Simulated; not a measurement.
## How far is this NaZr4 from the hull?

Method: DFT PBE, scalar-relativistic, plane waves, PAW. Settings: cutoff 420 eV, Γ-centred meshes spaced at most about 0.3 Å⁻¹, and about 0.25 Å⁻¹ or finer for metals (2π included), Gaussian smearing. No spin polarisation.

Formation energies are uncorrected and refer to the elements' standard structures at the same level.

All energies are static (0 K, no zero-point motion).

The only competitors are the elements: no database compound of this system was among the rivals.

The candidate was reached from: random cell.

```cif
data_structure
_symmetry_space_group_name_H-M 'Pm-3m'
_symmetry_Int_Tables_number 221
_cell_length_a 5.0026
_cell_length_b 5.0026
_cell_length_c 5.0026
_cell_angle_alpha 90.000
_cell_angle_beta 90.000
_cell_angle_gamma 90.000
_cell_volume 125.20
loop_
_atom_site_label
_atom_site_type_symbol
_atom_site_symmetry_multiplicity
_atom_site_Wyckoff_symbol
_atom_site_fract_x
_atom_site_fract_y
_atom_site_fract_z
_atom_site_occupancy
Na1 Na 1 a 0.00000 0.00000 0.00000 1
Zr1 Zr 3 d 0.50000 0.00000 0.00000 1
Zr2 Zr 1 b 0.50000 0.50000 0.50000 1
```

**Question.** Is it stable, and against what?

**Answer.** Not stable. Its formation energy is 1.362 eV/atom. The lowest competing mixture at this composition is this:

| phase | space group | source | share of atoms | ΔE_f (eV/atom) |
| --- | --- | --- | --- | --- |
| Na | - | element | 0.2000 | -0.0014 |
| Zr | - | element | 0.8000 | -0.0009 |

The lowest database cells of Na (-0.0014) and Zr (-0.0009) lie slightly below the reference, hence the non-zero entries.

The mixture lies at -0.001 eV/atom, and the candidate lies 1.36 eV/atom above it. The candidate matches no cell in the subsets of the Crystallography Open Database and the Materials Project at hand. A phase this far over the hull is unlikely to be made.
